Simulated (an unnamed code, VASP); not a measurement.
# Ru (free-standing triangular Ru monolayer, spacing 3.288 A) in two plane-wave programs

One calculation is typed for both programs; each brings its own data sets and cutoff. How far apart do they land?

Method: plane waves, with VASP 6.6.1 beside it; single point at r2SCAN and single point at r2SCAN, DFT+U, in the unnamed code.

In doubt: warnings of the run leave room for a lower electronic state, so energies may not be the lowest and differences between runs may mislead.

**1. Set-up**

The cell holds 2 atoms: 2 Ru. Its edges and angles: a = 6.576 Å, b = 3.288 Å, c = 14.000 Å, α = 90.0°, β = 90.0°, γ = 120.0°. It derives from Ru (free-standing triangular Ru monolayer, spacing 3.288 A), repeated 2×1×1. As first built, before any earlier steps moved the atoms (in the runner's words): model lattice. Vacuum lies along c.

**2. VASP: single point, r2SCAN**

A single point gives forces, pressure and levels at one fixed geometry, so differences don't come from the geometry; what else differs is listed under the comparison.

Lines of VASP's logs that name or quote its potential files are left out.

File INCAR:

```
SYSTEM = Ru
PREC = Normal
ENCUT = 350
EDIFF = 1E-06
NELM = 150
ISMEAR = 0
SIGMA = 0.1
LREAL = .FALSE.
ALGO = Normal
METAGGA = R2SCAN
LASPH = .TRUE.
NBANDS = 17
ISPIN = 2
MAGMOM = 1 -1
LMAXMIX = 4
LORBIT = 11
LWAVE = .FALSE.
LCHARG = .FALSE.
KPAR = 2
AMIX = 0.2
BMIX = 1E-04
AMIX_MAG = 0.8
BMIX_MAG = 1E-04
NEDOS = 1200
```

File POSCAR:

```
Ru
1.0
    6.5760000000      0.0000000000      0.0000000000
   -1.6440000000      2.8474920000      0.0000000000
    0.0000000000      0.0000000000     14.0000000000
Ru
2
Direct
    0.0000000000      0.0000000000      0.5000000000
    0.5000000000      0.0000000000      0.5000000000
```

File KPOINTS:

```
Automatic mesh
0
Gamma
8 8 1
0 0 0
```

Potentials, in the order of the species: Ru (PBE family, release 64).

Command:

```sh
$ mpirun -np 2 vasp_std
```

Numbers of over 12 decimals in the logs are rounded to 6 here.

The log of the run:

```text
[banner, memory and clock lines left out]
running    2 mpi-ranks, on    1 nodes
 distrk:  each k-point on    1 cores,    2 groups
 distr:  one band on    1 cores,    1 groups

 POSCAR found type information on POSCAR Ru
 POSCAR found :  1 types and       2 ions
|                                                                             |
|               ----> ADVICE to this user running VASP <----                  |
|                                                                             |
|     You enforced a specific xc type in the INCAR file but a different       |
|     [... a line on the potential file left out ...]
|     I HOPE YOU KNOW WHAT YOU ARE DOING!                                     |
|                                                                             |

 LDA part: xc-table for (None), standard interpolation
 POSCAR, INCAR and KPOINTS ok, starting setup
 FFT: planning ... GRIDC
 FFT: planning ... GRID_SOFT
 FFT: planning ... GRID
 WAVECAR not read
 entering main loop
       N       E                     dE             d eps       ncg     rms          rms(c)
DAV:   1     0.212817704181E+02    0.21282E+02   -0.37615E+03  1700   0.481E+02
DAV:   2    -0.419657065388E+02   -0.63247E+02   -0.54548E+02  2453   0.101E+02
DAV:   3    -0.458034357475E+02   -0.38377E+01   -0.34813E+01  1875   0.267E+01
DAV:   4    -0.458511136975E+02   -0.47678E-01   -0.47174E-01  2047   0.327E+00
DAV:   5    -0.458520952113E+02   -0.98151E-03   -0.98131E-03  2088   0.493E-01    0.785E+00
DAV:   6    -0.413919230800E+02    0.44602E+01   -0.60427E+00  1724   0.162E+01    0.619E+00
DAV:   7    -0.417987904312E+02   -0.40687E+00   -0.27214E-01  1726   0.342E+00    0.418E+00
DAV:   8    -0.421306713586E+02   -0.33188E+00   -0.71426E-01  1741   0.519E+00    0.212E+00
DAV:   9    -0.421808837833E+02   -0.50212E-01   -0.10363E-01  1755   0.188E+00    0.180E+00
DAV:  10    -0.422491905380E+02   -0.68307E-01   -0.16019E-01  1766   0.128E+00    0.146E+00
DAV:  11    -0.422839379084E+02   -0.34747E-01   -0.25358E-02  1779   0.777E-01    0.111E+00
DAV:  12    -0.423070773127E+02   -0.23139E-01   -0.28838E-02  1749   0.108E+00    0.435E-01
DAV:  13    -0.423102919502E+02   -0.32146E-02   -0.72967E-03  1738   0.532E-01    0.166E-01
DAV:  14    -0.423116046356E+02   -0.13127E-02   -0.21370E-03  1709   0.294E-01    0.891E-02
DAV:  15    -0.423118947270E+02   -0.29009E-03   -0.29744E-04  1718   0.106E-01    0.660E-02
DAV:  16    -0.423118383582E+02    0.56369E-04   -0.68701E-05  1705   0.636E-02    0.568E-02
DAV:  17    -0.423118987893E+02   -0.60431E-04   -0.18798E-04  1703   0.941E-02    0.433E-02
DAV:  18    -0.423119701526E+02   -0.71363E-04   -0.12555E-04  1722   0.836E-02    0.246E-02
DAV:  19    -0.423120715920E+02   -0.10144E-03   -0.59904E-05  1700   0.715E-02    0.105E-02
DAV:  20    -0.423122261219E+02   -0.15453E-03   -0.57457E-05  1702   0.700E-02    0.719E-03
DAV:  21    -0.423121862072E+02    0.39915E-04   -0.75582E-06  1707   0.280E-02    0.364E-03
DAV:  22    -0.423122043231E+02   -0.18116E-04   -0.45595E-06  1720   0.216E-02    0.279E-03
DAV:  23    -0.423122035037E+02    0.81948E-06   -0.59223E-06  1700   0.255E-02
   1 F= -.42312204E+02 E0= -.42301199E+02  d E =-.220081E-01  mag=     0.0000
```

Hardware: 2 MPI ranks of Intel Xeon 6975P-C (Granite Rapids), shared host.

OUTCAR, selected parts (step 2):

```text
ion  position               nearest neighbor table
   1  0.000  0.000  0.500-   2 3.29   2 3.29   2 3.29   2 3.29
   2  0.500  0.000  0.500-   1 3.29   1 3.29   1 3.29   1 3.29

  LATTYP: Found a simple orthorhombic cell.
 ALAT       =     3.2880004091
 B/A-ratio  =     1.7320506639
 C/A-ratio  =     4.2579070128

 Subroutine GETGRP returns: Found  8 space group operations
 (whereof  8 operations were pure point group operations)

The static configuration has the point symmetry D_2h.

 Found     25 irreducible k-points:

   k-points           NKPTS =     25   k-points in BZ     NKDIM =     25   number of bands    NBANDS=     17

   dimension x,y,z NGX =    30 NGY =   16 NGZ =   64
   dimension x,y,z NGXF=    60 NGYF=   32 NGZF=  128

   ENCUT  =  350.0 eV  25.72 Ry    5.07 a.u.  10.03  5.02 21.36*2*pi/ulx,y,z

   NELECT =      16.0000    total number of electrons

 k-points in reciprocal lattice and weights: Automatic mesh
   0.00000000  0.00000000  0.00000000       0.016
   0.12500000  0.00000000  0.00000000       0.031
   0.25000000  0.00000000  0.00000000       0.031
   0.37500000  0.00000000  0.00000000       0.031
   0.50000000  0.00000000  0.00000000       0.016
   0.00000000  0.12500000  0.00000000       0.062
   0.12500000  0.12500000  0.00000000       0.062
   0.25000000  0.12500000  0.00000000       0.062
   0.37500000  0.12500000  0.00000000       0.031
[...]
0.37500000  0.50000000  0.00000000       0.031
   0.50000000  0.50000000  0.00000000       0.016

 average (electrostatic) potential at core
       1 -74.9316       2 -74.9316

 E-fermi :  -2.5550

 spin component 1
 k-point     1 :       0.0000    0.0000    0.0000
  band No.  band energies     occupation
    ...
      3      -5.5028      1.00000
      4      -4.9160      1.00000
      5      -4.3602      1.00000
      6      -4.0186      1.00000
      7      -3.3949      1.00000
      8      -2.3192      0.00043
      9      -2.0128      0.00000
     10      -1.6309      0.00000
     11      -1.4334      0.00000
     12      -1.0593      0.00000
    ...

 k-point     2 :       0.1250    0.0000    0.0000
  band No.  band energies     occupation
    ...
      3      -5.4992      1.00000
      4      -4.9095      1.00000
      5      -4.3377      1.00000
      6      -4.0174      1.00000
      7      -3.4264      1.00000
      8      -2.3211      0.00047
      9      -2.0717      0.00000
     10      -1.7811      0.00000
     11      -1.4799      0.00000
     12      -1.0916      0.00000
    ...

 k-point     3 :       0.2500    0.0000    0.0000
  band No.  band energies     occupation
    ...
      3      -5.3907      1.00000
      4      -4.8922      1.00000
      5      -4.2807      1.00000
      6      -4.0145      1.00000
      7      -3.5325      1.00000
      8      -2.4685      0.11068
      9      -2.3255      0.00059
     10      -1.9940      0.00000
     11      -1.7216      0.00000
     12      -1.5937      0.00000
    ...

 k-point     4 :       0.3750    0.0000    0.0000
  band No.  band energies     occupation
    ...
      4      -4.8622      1.00000
      5      -4.2193      1.00000
      6      -4.0115      1.00000
      7      -3.8430      1.00000
      8      -3.0822      1.00000
      9      -2.3299      0.00073
     10      -2.1396      0.00000
     11      -1.8612      0.00000
     12      -1.7103      0.00000
     13       0.1619      0.00000
    ...

 k-point     5 :       0.5000    0.0000    0.0000
  band No.  band energies     occupation
    ...
      4      -4.5447      1.00000
      5      -4.3953      1.00000
      6      -4.1925      1.00000
      7      -4.0103      1.00000
      8      -3.2523      1.00000
      9      -2.3318      0.00080
     10      -2.1904      0.00000
     11      -1.8867      0.00000
     12      -1.7597      0.00000
     13       0.7455      0.00000
    ...

 k-point     6 :       0.0000    0.1250    0.0000
  band No.  band energies     occupation
    ...
      4      -4.8195      1.00000
      5      -4.4897      1.00000
      6      -4.1908      1.00000
      7      -3.2551      1.00000
      8      -2.6081      0.77367
      9      -2.2369      0.00000
     10      -1.8809      0.00000
     11      -1.7030      0.00000
     12      -0.4490      0.00000
     13      -0.2524      0.00000
    ...

  Total       -8.9870246     -9.7520959     -0.0383446      0.6625685      0.0000000      0.0000000
  in kB      -54.9255179    -59.6013632     -0.2343483      4.0493844      0.0000000      0.0000000
  external PRESSURE =     -38.2537432 kB  Pullay stress =       0.0000000 kB

  energy-cutoff  :      350.00
  volume of cell :      262.15
      direct lattice vectors                 reciprocal lattice vectors
     6.576000000  0.000000000  0.000000000     0.152068127  0.087796559  0.000000000
    -1.644000000  2.847492000  0.000000000     0.000000000  0.351186237  0.000000000
     0.000000000  0.000000000 14.000000000     0.000000000  0.000000000  0.071428571

 POSITION                                       TOTAL-FORCE (eV/Angst)
 -----------------------------------------------------------------------------------
      0.00000      0.00000      7.00000         0.000000      0.000000      0.000000
      3.28800      0.00000      7.00000        -0.000000      0.000000      0.000000
 -----------------------------------------------------------------------------------
    total drift:                               -0.000000     -0.000000     -0.000000

  FREE ENERGIE OF THE ION-ELECTRON SYSTEM (eV)
  ---------------------------------------------------
  free  energy   TOTEN  =       -42.3122035037 eV

  energy  without entropy=      -42.2901953807  energy(sigma->0) =      -42.30119944

 total charge
# of ion       s       p       d       tot
------------------------------------------
    1        0.417   0.155   6.150   6.722
    2        0.417   0.155   6.150   6.722
--------------------------------------------------
tot          0.834   0.311  12.299  13.444

 magnetization (x)
# of ion       s       p       d       tot
------------------------------------------
    1        0.105   0.026   2.597   2.728
    2       -0.105  -0.026  -2.597  -2.728
--------------------------------------------------
tot          0.000  -0.000  -0.000  -0.000

[... 1 further part left out ...]
```

(Part 1 of 2 ends here.)

[Lines on the potential files, build, host, timing and source positions are cut from VASP's logs without a mark.]

[Logs are printed without paths, hosts, clocks, repeated set-up lines and the standing remarks that a program may print on its own settings, such as how far it seeks lower states.]

[Hosts, paths, dates, database ids (printed as entryN), source tags and the programs' standing remarks are cut or masked in the printed files.]
